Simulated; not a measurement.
ZrO₂ (Fm-3m): one-shot GW input and result

All numbers below come from G0W0@PBE, plasmon-pole screening, soft PAW set, first generation-dev.

Input:

```yaml
crystal:
  lattice:
    - [0.0, 2.535684917335, 2.535684917335]
    - [2.535684917335, 0.0, 2.535684917335]
    - [2.535684917335, 2.535684917335, 0.0]
  atoms:
    - { symbol: Zr, position: [0, 0, 0] }
    - { symbol: O, position: [0.25, 0.25, 0.25] }
    - { symbol: O, position: [0.75, 0.75, 0.75] }
kpoints:
  mp_grid: { grid: [6, 6, 6], shift: [0, 0, 0] }
hamiltonian:
  xc: pbe
  pseudopotentials: { kind: paw }
scf:
  occupations: { method: fixed }
  convergence: { dr2_threshold: "1e-9 eV" }
  lower_state_search: "off"
output:
  forces: false
  stress: false
gw:
  n_empty_bands: 585
  ecut_chi: 280.0
  qp_bands: [v1, c1]
  qp_kpoints: [[0, 0, 0], [0, 0.5, 0.5], [0, 0, 0.5]]
  ecutfock_ratio: 2
```

The input is rewritten from the run's settings (development build, wave cutoff 420 eV).

Levels count from the highest filled Kohn-Sham level listed; ε_QP = ε_KS + Z(Σ − Vxc). VB is the top filled band, CB the lowest empty one. The wave cutoff came out at 420 eV.

| k | band | ε_KS (eV) | Σx − Vxc (eV) | Σc (eV) | Z | ε_QP (eV) |
| --- | --- | --- | --- | --- | --- | --- |
| Γ | VB | -0.54 | -5.04 | 4.15 | 0.78 | -1.24 |
| Γ | CB | 3.39 | 6.44 | -5.47 | 0.83 | 4.20 |
| L | VB | -1.65 | -5.40 | 4.35 | 0.78 | -2.47 |
| L | CB | 4.04 | 6.71 | -5.63 | 0.83 | 4.93 |
| X | VB | 0.00 | -4.89 | 4.12 | 0.78 | -0.60 |
| X | CB | 3.84 | 5.85 | -4.95 | 0.82 | 4.59 |

The gap (from X to Γ) opens from 3.39 eV to 4.80 eV.

Electronic (ion-clamped) dielectric constant on this mesh, from the head of the inverse dielectric matrix: 5.5.

Soft PAW datasets can miss an all-electron G0W0 gap by more than 5 %. Spin-orbit coupling is left out. Band sums or response are cut, so the gap isn't at its basis limit. The gap is read among the points solved; the crystal's band edges can lie elsewhere.
